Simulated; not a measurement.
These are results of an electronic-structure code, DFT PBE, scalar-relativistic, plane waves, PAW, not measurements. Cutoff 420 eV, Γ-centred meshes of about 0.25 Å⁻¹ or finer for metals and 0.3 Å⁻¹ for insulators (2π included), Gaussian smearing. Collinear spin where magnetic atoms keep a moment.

All energies are static (0 K, no zero-point motion).

Compare these two cells of Zr₂MnN₂, each relaxed at this level.

A. (ferromagnetic moments up to 2.5 μB)

Space group I4/mmm (No. 139). a = 4.460 Å, b = 4.460 Å, c = 8.076 Å, α = 90.00°, β = 90.00°, γ = 90.00°
| atom | site | symmetry | x | y | z |
| --- | --- | --- | --- | --- | --- |
| Zr | 4d | -4m2 | 0.0000 | 0.5000 | 0.2500 |
| Mn | 2a | 4/mmm | 0.0000 | 0.0000 | 0.0000 |
| N | 4e | 4mm | 0.0000 | 0.0000 | 0.2318 |

B. (ferromagnetic moments up to 0.9 μB)

Space group P4/mbm (No. 127). a = 6.146 Å, b = 6.146 Å, c = 3.090 Å, α = 90.00°, β = 90.00°, γ = 90.00°
```tsv
atom	site	symmetry	x	y	z
Zr	4g	m.2m	0.1630	0.6630	0.0000
Mn	2b	4/m..	0.5000	0.5000	0.5000
N	4h	m.2m	0.3443	0.8443	0.5000
```

Question: Which is lower in energy, and by how much?

Answer: A is lower, by 51 meV/atom. A has space group I4/mmm (No. 139), 16.1 Å³/atom and no gap on its mesh; B has space group P4/mbm (No. 127), 11.7 Å³/atom and no gap. Counting N atoms around Mn and Zr (those within 1.25 times the shortest such distance or 1.15 times the sum of covalent radii, 1.27 where that leaves under three; a plus sign parts nearer from farther groups), A has Zr 4, Mn 2 and B has Zr 2+4, Mn 4. The lower one is the more open, so pressure narrows the difference. Both come from trial cells of a structure search.

Another magnetic order may lie lower. Cells relaxed within their symmetry can be saddle points.

Wall time of the runs, where recorded: PBE phonon run, 3.8 min on 3 threads; PBE cell relaxation (2 runs, 5 to 10 atoms), 3.5 to 8.2 min each on one thread. They ran on Intel Xeon Platinum 8375C (Ice Lake). Launch command of the longest: `dft run input.yaml --threads 1 --pin off --max-ram 2560MiB --backend cpu --events-out ev --progress --plain --runs-dir out`. Each time covers all that its run computed. The hosts were shared with other jobs. The program was a development build.
